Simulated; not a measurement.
## Zn started in the widest void in zincblende CuCl, 65 atoms, charge +2

A calculation with the program (PAW, plane waves); the settings stand in the input.

Input file:

```yaml
crystal:
  lattice:
    - [10.579374, 0.000000, 0.000000]
    - [0.000000, 10.579374, 0.000000]
    - [0.000000, 0.000000, 10.579374]
  atoms:
    - { symbol: Cu, position: [0.000849, 0.999765, 0.006853] }
    - { symbol: Cu, position: [0.995616, 0.995280, 0.497402] }
    - { symbol: Cu, position: [0.002098, 0.501424, 0.995315] }
    - { symbol: Cu, position: [0.002030, 0.499189, 0.503192] }
    - { symbol: Cu, position: [0.502067, 0.001868, 0.994877] }
    - { symbol: Cu, position: [0.499679, 0.002041, 0.503264] }
    - { symbol: Cu, position: [0.500898, 0.499632, 0.987622] }
    - { symbol: Cu, position: [0.499221, 0.498837, 0.515378] }
    - { symbol: Cu, position: [0.253148, 0.253384, 0.998714] }
    - { symbol: Cu, position: [0.228326, 0.228254, 0.477534] }
    - { symbol: Cu, position: [0.222566, 0.777760, 0.027595] }
    - { symbol: Cu, position: [0.253400, 0.748651, 0.502999] }
    - { symbol: Cu, position: [0.777726, 0.222898, 0.027270] }
    - { symbol: Cu, position: [0.749008, 0.253170, 0.502902] }
    - { symbol: Cu, position: [0.747776, 0.747388, 0.997290] }
    - { symbol: Cu, position: [0.777374, 0.777131, 0.473295] }
    - { symbol: Cu, position: [0.247419, 0.994320, 0.244272] }
    - { symbol: Cu, position: [0.254099, 0.002029, 0.748878] }
    - { symbol: Cu, position: [0.253961, 0.499047, 0.252124] }
    - { symbol: Cu, position: [0.264768, 0.499233, 0.748489] }
    - { symbol: Cu, position: [0.756902, 0.001128, 0.248998] }
    - { symbol: Cu, position: [0.745870, 0.002194, 0.751617] }
    - { symbol: Cu, position: [0.745722, 0.502079, 0.252438] }
    - { symbol: Cu, position: [0.736802, 0.500414, 0.748936] }
    - { symbol: Cu, position: [0.994685, 0.247264, 0.244587] }
    - { symbol: Cu, position: [0.002080, 0.253544, 0.749325] }
    - { symbol: Cu, position: [0.001208, 0.756998, 0.249027] }
    - { symbol: Cu, position: [0.001965, 0.745389, 0.751733] }
    - { symbol: Cu, position: [0.499209, 0.253432, 0.252174] }
    - { symbol: Cu, position: [0.499236, 0.264961, 0.748848] }
    - { symbol: Cu, position: [0.501917, 0.745650, 0.252381] }
    - { symbol: Cu, position: [0.499294, 0.736714, 0.750671] }
    - { symbol: Cl, position: [0.127437, 0.127375, 0.123196] }
    - { symbol: Cl, position: [0.120037, 0.119806, 0.625032] }
    - { symbol: Cl, position: [0.122425, 0.620999, 0.128582] }
    - { symbol: Cl, position: [0.127935, 0.622153, 0.626480] }
    - { symbol: Cl, position: [0.621272, 0.122409, 0.128215] }
    - { symbol: Cl, position: [0.622467, 0.128092, 0.626768] }
    - { symbol: Cl, position: [0.622646, 0.622619, 0.122339] }
    - { symbol: Cl, position: [0.641789, 0.642289, 0.607467] }
    - { symbol: Cl, position: [0.377498, 0.377220, 0.122971] }
    - { symbol: Cl, position: [0.356160, 0.356045, 0.605986] }
    - { symbol: Cl, position: [0.381320, 0.875787, 0.125593] }
    - { symbol: Cl, position: [0.377718, 0.873081, 0.626811] }
    - { symbol: Cl, position: [0.876152, 0.381137, 0.126283] }
    - { symbol: Cl, position: [0.873330, 0.377002, 0.627153] }
    - { symbol: Cl, position: [0.872380, 0.872283, 0.122120] }
    - { symbol: Cl, position: [0.876515, 0.876255, 0.630795] }
    - { symbol: Cl, position: [0.374911, 0.119403, 0.369621] }
    - { symbol: Cl, position: [0.376921, 0.128101, 0.872118] }
    - { symbol: Cl, position: [0.377141, 0.621987, 0.377963] }
    - { symbol: Cl, position: [0.357720, 0.641605, 0.892152] }
    - { symbol: Cl, position: [0.873384, 0.127090, 0.377206] }
    - { symbol: Cl, position: [0.879189, 0.121905, 0.871435] }
    - { symbol: Cl, position: [0.879591, 0.621896, 0.371508] }
    - { symbol: Cl, position: [0.872269, 0.622229, 0.872181] }
    - { symbol: Cl, position: [0.119585, 0.375014, 0.369397] }
    - { symbol: Cl, position: [0.128228, 0.376896, 0.871971] }
    - { symbol: Cl, position: [0.127575, 0.873199, 0.377187] }
    - { symbol: Cl, position: [0.122404, 0.878944, 0.870995] }
    - { symbol: Cl, position: [0.622212, 0.376831, 0.377856] }
    - { symbol: Cl, position: [0.642331, 0.357600, 0.891369] }
    - { symbol: Cl, position: [0.622222, 0.878990, 0.371865] }
    - { symbol: Cl, position: [0.622814, 0.872027, 0.872111] }
    - { symbol: Zn, position: [0.500596, 0.500701, 0.751201] }
  symmetry: { detect: false }
kpoints:
  mp_grid: { grid: [1, 1, 1], shift: [0.25, 0.25, 0.25] }
hamiltonian:
  xc: pbesol
total_charge: 2
scf:
  occupations: { method: fermi_dirac, width: 0.01 }
neb:
  images: 5
  f_tol: 0.06
  max_iterations: 90
  relax_end_points: true
  final_atoms:
    - { symbol: Cu, position: [0.000849, 0.999765, 0.006853] }
    - { symbol: Cu, position: [0.995616, 0.995280, 0.497402] }
    - { symbol: Cu, position: [0.002098, 0.501424, 0.995315] }
    - { symbol: Cu, position: [0.002030, 0.499189, 0.503192] }
    - { symbol: Cu, position: [0.502067, 0.001868, 0.994877] }
    - { symbol: Cu, position: [0.499679, 0.002041, 0.503264] }
    - { symbol: Cu, position: [0.500898, 0.499632, 0.987622] }
    - { symbol: Cu, position: [0.499221, 0.498837, 0.515378] }
    - { symbol: Cu, position: [0.253148, 0.253384, 0.998714] }
    - { symbol: Cu, position: [0.228326, 0.228254, 0.477534] }
    - { symbol: Cu, position: [0.222566, 0.777760, 0.027595] }
    - { symbol: Cu, position: [0.253400, 0.748651, 0.502999] }
    - { symbol: Cu, position: [0.777726, 0.222898, 0.027270] }
    - { symbol: Cu, position: [0.749008, 0.253170, 0.502902] }
    - { symbol: Cu, position: [0.747776, 0.747388, 0.997290] }
    - { symbol: Cu, position: [0.777374, 0.777131, 0.473295] }
    - { symbol: Cu, position: [0.247419, 0.994320, 0.244272] }
    - { symbol: Cu, position: [0.254099, 0.002029, 0.748878] }
    - { symbol: Cu, position: [0.253961, 0.499047, 0.252124] }
    - { symbol: Cu, position: [0.264768, 0.499233, 0.748489] }
    - { symbol: Cu, position: [0.756902, 0.001128, 0.248998] }
    - { symbol: Cu, position: [0.745870, 0.002194, 0.751617] }
    - { symbol: Cu, position: [0.745722, 0.502079, 0.252438] }
    - { symbol: Cu, position: [0.736802, 0.500414, 0.748936] }
    - { symbol: Cu, position: [0.994685, 0.247264, 0.244587] }
    - { symbol: Cu, position: [0.002080, 0.253544, 0.749325] }
    - { symbol: Cu, position: [0.001208, 0.756998, 0.249027] }
    - { symbol: Cu, position: [0.001965, 0.745389, 0.751733] }
    - { symbol: Cu, position: [0.499209, 0.253432, 0.252174] }
    - { symbol: Cu, position: [0.499236, 0.264961, 0.748848] }
    - { symbol: Cu, position: [0.501917, 0.745650, 0.252381] }
    - { symbol: Cu, position: [0.499294, 0.736714, 0.750671] }
    - { symbol: Cl, position: [0.127437, 0.127375, 0.123196] }
    - { symbol: Cl, position: [0.120037, 0.119806, 0.625032] }
    - { symbol: Cl, position: [0.122425, 0.620999, 0.128582] }
    - { symbol: Cl, position: [0.127935, 0.622153, 0.626480] }
    - { symbol: Cl, position: [0.621272, 0.122409, 0.128215] }
    - { symbol: Cl, position: [0.622467, 0.128092, 0.626768] }
    - { symbol: Cl, position: [0.622646, 0.622619, 0.122339] }
    - { symbol: Cl, position: [0.641789, 0.642289, 0.607467] }
    - { symbol: Cl, position: [0.377498, 0.377220, 0.122971] }
    - { symbol: Cl, position: [0.356160, 0.356045, 0.605986] }
    - { symbol: Cl, position: [0.381320, 0.875787, 0.125593] }
    - { symbol: Cl, position: [0.377718, 0.873081, 0.626811] }
    - { symbol: Cl, position: [0.876152, 0.381137, 0.126283] }
    - { symbol: Cl, position: [0.873330, 0.377002, 0.627153] }
    - { symbol: Cl, position: [0.872380, 0.872283, 0.122120] }
    - { symbol: Cl, position: [0.876515, 0.876255, 0.630795] }
    - { symbol: Cl, position: [0.374911, 0.119403, 0.369621] }
    - { symbol: Cl, position: [0.376921, 0.128101, 0.872118] }
    - { symbol: Cl, position: [0.377141, 0.621987, 0.377963] }
    - { symbol: Cl, position: [0.357720, 0.641605, 0.892152] }
    - { symbol: Cl, position: [0.873384, 0.127090, 0.377206] }
    - { symbol: Cl, position: [0.879189, 0.121905, 0.871435] }
    - { symbol: Cl, position: [0.879591, 0.621896, 0.371508] }
    - { symbol: Cl, position: [0.872269, 0.622229, 0.872181] }
    - { symbol: Cl, position: [0.119585, 0.375014, 0.369397] }
    - { symbol: Cl, position: [0.128228, 0.376896, 0.871971] }
    - { symbol: Cl, position: [0.127575, 0.873199, 0.377187] }
    - { symbol: Cl, position: [0.122404, 0.878944, 0.870995] }
    - { symbol: Cl, position: [0.622212, 0.376831, 0.377856] }
    - { symbol: Cl, position: [0.642331, 0.357600, 0.891369] }
    - { symbol: Cl, position: [0.622222, 0.878990, 0.371865] }
    - { symbol: Cl, position: [0.622814, 0.872027, 0.872111] }
    - { symbol: Zn, position: [0.625596, 0.625701, 0.876201] }
```

Launch command:

```sh
dft run in.yaml --threads 8 --pin off --max-ram 118750MiB --runs-dir r --events-out ev --progress --plain --backend cuda --devices 0, --max-vram 170GiB
```

The output:

```
6.8846", "6.8894", "6.9084", "6.9360", "6.9415", "6.9701", "6.9771", "6.9823", "6.9913", "7.0388", "7.0448", "7.0593", "7.0628", "7.0704", "7.1119", "7.1197", "7.1253", "7.1442", "7.1765", "7.1817", "7.1891", "7.2020", "7.2057", "7.2222", "7.2249", "7.2388", "7.2455", "7.2968", "7.3014", "7.3435", "7.3507", "7.3571", "7.3591", "7.3756", "7.3769", "7.3937", "7.4027", "7.4069", "7.4114", "7.4597", "7.4627", "7.4749", "7.4781", "7.4798", "7.5208", "7.5275", "7.5736", "7.5790", "7.5812", "7.5944", "7.6008", "7.6087", "7.6118", "7.6171", "7.6260", "7.6614", "7.6655", "7.7059", "7.7076", "7.7125", "7.7471", "7.7501", "7.8315", "7.8486", "7.8513", "7.8888", "7.9644", "7.9927", "7.9961", "8.0320", "8.0342", "8.0498", "8.2519", "8.2526", "8.5922", "9.8563", "10.5004", "10.5584", "10.6812", "11.0622", "11.0923", "11.1182", "11.3977", "11.6012", "11.6165", "11.6669", "11.7937", "11.8809", "11.9449", "11.9646", "11.9674", "12.1704", "12.2064", "12.2239", "12.3804", "12.4327", "12.4467", "12.5218", "12.6182", "12.6840", "12.7197", "12.8013", "12.8145", "12.8543", "12.8742", "12.8878", "12.9528", "13.0128", "13.0302", "13.1579", "13.1898", "13.2163", "13.4056", "13.4262", "13.4710", "13.5238", "13.6539", "13.6684", "13.6968", "13.7396", "13.7528", "13.7841", "13.8089", "13.8304", "13.8338", "13.8521", "13.8750", "13.8965", "13.9242", "13.9431", "14.0571", "14.1405", "14.1691", "14.3185", "14.4201", "14.4344", "14.4803", "14.5165", "14.5395", "14.5912", "14.8683", "14.8734", "14.8840", "14.9364", "14.9787", "15.0548", "15.0807", "15.1016", "15.1152", "15.2127", "15.2224", "15.2620", "15.4354", "15.4542", "15.5456", "15.5537", "15.5579", "15.5821", "15.5967"]
End of that report.
Error: NEB band did not converge after 90 iterations, 1 of which met `neb.f_tol` and sent the band, or an image, back on the path (`neb.climbing`): max|band force component| = 3.81e-1 eV/Å (threshold 6.0e-2); raise `neb.max_iterations` in a new run, which can start from the last band evaluated (`neb.initial_path`, with `crystal.atoms` and `neb.final_atoms` set to its first and last images), add im
a run's events are kept only if it was started with --events-out <file>, and are in that file
```

The calculation stopped without meeting its thresholds.

The PBEsol path search behind this (65 atoms in its input) lasted 4.2 min of wall time on one NVIDIA GB200 GPU, with 8 threads of Arm Neoverse V2. The host was shared, and the program was a development build.
